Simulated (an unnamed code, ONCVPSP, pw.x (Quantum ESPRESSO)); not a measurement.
**protactinium: does the ONCV potential hold in the solid?**

- Element: protactinium (Pa)
- Generator: ONCVPSP 4.0.1.1 (patched build)
- Type: optimised norm-conserving Vanderbilt (ONCV)
- Functional: PBE
- Relativity: scalar-relativistic
- Frozen core: [Xe] 4f14 5d10
- Valence charge: 13
- Reference configuration: 5f2 6s2 6p6 6d1 7s2
- Partial waves: 6s+7s: rc 2.70 bohr, ncon 4, nbas 7, qcut 5.8 1/bohr, 2 projectors; 6p: rc 1.95 bohr, ncon 5, nbas 9, qcut 4.3 1/bohr, 2 projectors, debl 0.7 Ha; 6d: rc 4.00 bohr, ncon 4, nbas 8, qcut 4.8 1/bohr, 2 projectors, debl 3.9 Ha; 5f: rc 1.55 bohr, ncon 4, nbas 8, qcut 12.7 1/bohr, 2 projectors, debl 3.8 Ha
- Local potential: polynomial inside 1.25 bohr (lpopt 5, dvloc0 1 Ha)
- Core correction: polynomial model core, fcfact 0.45

In the p channel the program set the typed energies aside and used -0.823, 0.250 Ha.

Atomic tests: cutoffs needed: 51 Ha and 64 Ha (the cutoffs (Ha) at which the residual kinetic energy of the hardest occupied pseudo-wave falls to 1 and 0.1 mHa per electron); ghost test: ghosts flagged at negative energy: s at -159.0 eV; GHOST(+) flagged for p at 15.1 eV, d at 20.3 eV, d at 105.4 eV; a true bound ghost makes a file unfit for plane-wave use; configuration tests: 1 of 4 tests not solved or not reliable.

Crystal test: bcc Pa in pw.x 7.5, no spin, 13³ k-points, Fermi–Dirac smearing 0.01 Ry, cutoffs 150/600 Ry. The reference is all-electron LAPW (unnamed code) with the same functional, mesh and smearing; V0 and B0 come from Birch–Murnaghan fits to the pressures at five volumes. Errors are pseudo minus all-electron; Δ is the rms difference of the E(V) curves that follow from these fits, minima aligned, over ±6 % about the mean V0. Mesh and smearing are coarse, so the numbers serve the comparison and aren't converged zero-temperature values; the lattice is a test structure that the element need not adopt.

All-electron: a0 = 3.683 Å (V0 = 24.98 Å³/atom), B0 = 88.9 GPa.

**Question.** How far does the potential miss the all-electron equation of state?

**Answer.** mean pressure error (GPa): +82.60. The pressure does not cross zero within the volumes sampled, so no fit is given. The largest radius (4.00 bohr) exceeds half the bond length (3.02 bohr), so the spheres overlap, which is one possible source of error among others. This is a poor potential for the solid. The generator flags a localised state at positive energy (p at 15 eV, d at 20 eV). Note: ghosts flagged at negative energy: s at -159.0 eV; GHOST(+) flagged for p at 15.1 eV, d at 20.3 eV, d at 105.4 eV. A true bound ghost makes a file unfit for plane-wave use. Atomic configuration tests: 1 of 4 tests not solved or not reliable.

```csv
V (Å³/atom),P all-electron (GPa),P pseudo (GPa)
23.947,4.08,97.82
24.577,1.51,89.02
25.207,-0.78,81.22
25.837,-2.81,74.28
26.467,-4.60,68.05
```

**Question.** At the middle volume, how do free energy and pressure move when the wave cutoff is lowered (ecutrho kept at four times it)?

**Answer.**

| cutoff (Ry) | shift of F (meV/atom) | shift of P (GPa) |
| --- | --- | --- |
| 68 | +1063.4 | -35.39 |
| 90 | +174.6 | -1.22 |
| 120 | +78.5 | -1.27 |

Input at the middle volume:

```
&control
  calculation='scf', prefix='x', pseudo_dir='./', outdir='./tmp', tstress=.true., disk_io='low'
/
&system
  ibrav=0, nat=1, ntyp=1, ecutwfc=150, ecutrho=600, nbnd=14,
  occupations='smearing', smearing='fd', degauss=0.01
/
&electrons
  conv_thr=1e-09, mixing_beta=0.4, electron_maxstep=70
/
ATOMIC_SPECIES
Pa 1.0 Pa.UPF
CELL_PARAMETERS angstrom
  -1.84708575 1.84708575 1.84708575
  1.84708575 -1.84708575 1.84708575
  1.84708575 1.84708575 -1.84708575
ATOMIC_POSITIONS crystal
Pa 0.0000 0.0000 0.0000
K_POINTS automatic
13 13 13 0 0 0
```

```bash
pw.x < Pa.scf.in > Pa.scf.out
```

Lines of the output:

```
Message from routine setup:
     using ibrav=0 with symmetry is DISCOURAGED, use correct ibrav instead
     lattice parameter (alat)  =       6.0457  a.u.
     unit-cell volume          =     170.1053 (a.u.)^3
     number of electrons       =        13.00
     number of Kohn-Sham states=           14
     kinetic-energy cutoff     =     150.0000  Ry
     charge density cutoff     =     600.0000  Ry
     scf convergence threshold =      1.0E-09
     Exchange-correlation= PBE
     number of k points=    84  Fermi-Dirac smearing, width (Ry)=  0.0100
     iteration #  1     ecut=   150.00 Ry     beta= 0.40
     total energy              =    -132.99904215 Ry
     estimated scf accuracy    <       5.39179201 Ry
     iteration #  2     ecut=   150.00 Ry     beta= 0.40
     total energy              =    -132.22199504 Ry
     estimated scf accuracy    <       2.00449211 Ry
     iteration #  3     ecut=   150.00 Ry     beta= 0.40
     total energy              =    -132.42019574 Ry
     estimated scf accuracy    <       0.06145074 Ry
     iteration #  4     ecut=   150.00 Ry     beta= 0.40
     total energy              =    -132.40972655 Ry
     estimated scf accuracy    <       0.06771625 Ry
     iteration #  5     ecut=   150.00 Ry     beta= 0.40
     total energy              =    -132.41714179 Ry
     estimated scf accuracy    <       0.00033291 Ry
     iteration #  6     ecut=   150.00 Ry     beta= 0.40
     c_bands:  1 eigenvalues not converged
     c_bands:  1 eigenvalues not converged
     c_bands:  1 eigenvalues not converged
     c_bands:  1 eigenvalues not converged
     c_bands:  1 eigenvalues not converged
     c_bands:  1 eigenvalues not converged
     c_bands:  3 eigenvalues not converged
     c_bands:  1 eigenvalues not converged
     [... 26 repeated lines left out ...]
     total energy              =    -132.41872902 Ry
     estimated scf accuracy    <       0.00012344 Ry
     iteration #  7     ecut=   150.00 Ry     beta= 0.40
     [... 5 repeated lines left out ...]
     total energy              =    -132.41865551 Ry
     estimated scf accuracy    <       0.00013261 Ry
     iteration #  8     ecut=   150.00 Ry     beta= 0.40
     [... 1 repeated lines left out ...]
     total energy              =    -132.41866784 Ry
     estimated scf accuracy    <       0.00000019 Ry
     iteration #  9     ecut=   150.00 Ry     beta= 0.40
     total energy              =    -132.41866857 Ry
     estimated scf accuracy    <       0.00000002 Ry
     iteration # 10     ecut=   150.00 Ry     beta= 0.40
     total energy              =    -132.41866853 Ry
     estimated scf accuracy    <       0.00000005 Ry
     iteration # 11     ecut=   150.00 Ry     beta= 0.40
     the Fermi energy is    20.0256 ev
!    total energy              =    -132.41866853 Ry
     estimated scf accuracy    <          7.5E-10 Ry
     smearing contrib. (-TS)   =      -0.00813340 Ry
     The total energy is F=E-TS. E is the sum of the following terms:
     one-electron contribution =     -13.98205449 Ry
     hartree contribution      =      14.72775936 Ry
     xc contribution           =     -45.05526805 Ry
     ewald contribution        =     -88.10097196 Ry
     convergence has been achieved in  11 iterations
          total   stress  (Ry/bohr**3)                   (kbar)     P=      812.25
```

The run at the middle volume (84 k-points, 11 iterations) took about 3.5 min on one core of a shared host (Neoverse-N1, 64 threads, 124 GiB, load 53).
